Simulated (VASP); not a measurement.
A run of VASP 6.6.1 is set up as follows.

File INCAR:

```
SYSTEM = BaZrO3
ALGO = Normal ; DIPOL = 0.5 0.5 0.507
EDIFF = 1E-6 ; EDIFFG = -0.01
ENCUT = 520 ; GGA = PE
IBRION = 2 ; IDIPOL = 3
ISIF = 2 ; ISMEAR = 0
KPAR = 4 ; LASPH = .True.
LCHARG = .False. ; LDIPOL = .True.
LREAL = .False. ; LWAVE = .False.
NELM = 120 ; NSW = 90
PREC = Accurate ; SIGMA = 0.03
```

Contents of KPOINTS:

```
k-points
0
Gamma
  6 6 1
  0 0 0
```

POSCAR

```
BaZrO3
1.0
    4.2349500000      0.0000000000      0.0000000000
    0.0000000000      4.2349500000      0.0000000000
    0.0000000000      0.0000000000     28.3524250000
Ba O Zr
2 6 2
Direct
    0.0000000000      0.0000000000      0.3879738700
    0.0000000000      0.0000000000      0.5373420400
    0.5000000000      0.5000000000      0.3879738700
    0.0000000000      0.5000000000      0.4626579600
    0.5000000000      0.0000000000      0.4626579600
    0.5000000000      0.5000000000      0.5373420400
    0.0000000000      0.5000000000      0.6120261300
    0.5000000000      0.0000000000      0.6120261300
    0.5000000000      0.5000000000      0.4626579600
    0.5000000000      0.5000000000      0.6120261300
```

Potentials or basis: VASP PAW PBE potentials, release 64 (Ba_sv, O, Zr_sv).

Command:

```sh
$ cat potpaw_PBE.64/Ba_sv/POTCAR potpaw_PBE.64/O/POTCAR potpaw_PBE.64/Zr_sv/POTCAR > POTCAR
$ mpirun -np 4 vasp_std > vasp.out
```

(1) Estimate the energy gained by relaxing.

(2) What does it give for the band gap on the k mesh?

Answers

(1) 29.9 meV/atom.

(2) 2.24 eV, indirect (least direct gap 2.77 eV).

Caveat: spin-orbit coupling is left out, which moves the levels of the heavy elements.

Time and hardware: the PBE relaxation behind this (10 atoms in its input) needed 17 min on 4 MPI ranks of Intel Xeon Platinum 8559C (Emerald Rapids). The host was shared with other jobs, which can slow a run.
